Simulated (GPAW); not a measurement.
The system is YN.

```
CELL_PARAMETERS angstrom
3.35489 0.00000 0.00000
-1.67744 2.90542 0.00000
0.00000 0.00000 3.05272
ATOMIC_POSITIONS crystal
Y 0.66667 0.33333 0.00000
N 0.33334 0.66666 0.50000
```

The cell was built by a generator and needn't be a form met in nature.

Base run:

```yaml
Program: GPAW 26.7.0
Functional: r2SCAN
Potentials_or_basis: GPAW PAW data sets (gpaw-data 1.2.1)
Cutoff: 800 eV
Basis: pw
k_mesh: 6 × 6 × 6
Occupations: fermi-dirac, width 0.05 eV
Spin: no spin polarisation
Hubbard_terms: Y d U = 2 eV
```

Its results: band gap on the k mesh 0.78 eV, direct; pressure 3.1 GPa.

Q: The run is repeated on the same cell with these changes: hubbard terms from Y d U = 2 eV to Y d U = 5 eV. What comes out?

A: Band gap on the k mesh 1.48 eV, direct; pressure 11.4 GPa.

Caveats: the PAW data sets were made with another functional, which shifts forces and pressure a little.

A k mesh can miss the band edges.

Cost: two timed runs behind this (inputs of 2 atoms) took 2.1 min of wall time each, on one thread of Arm Neoverse V2. The hosts were shared with other jobs.
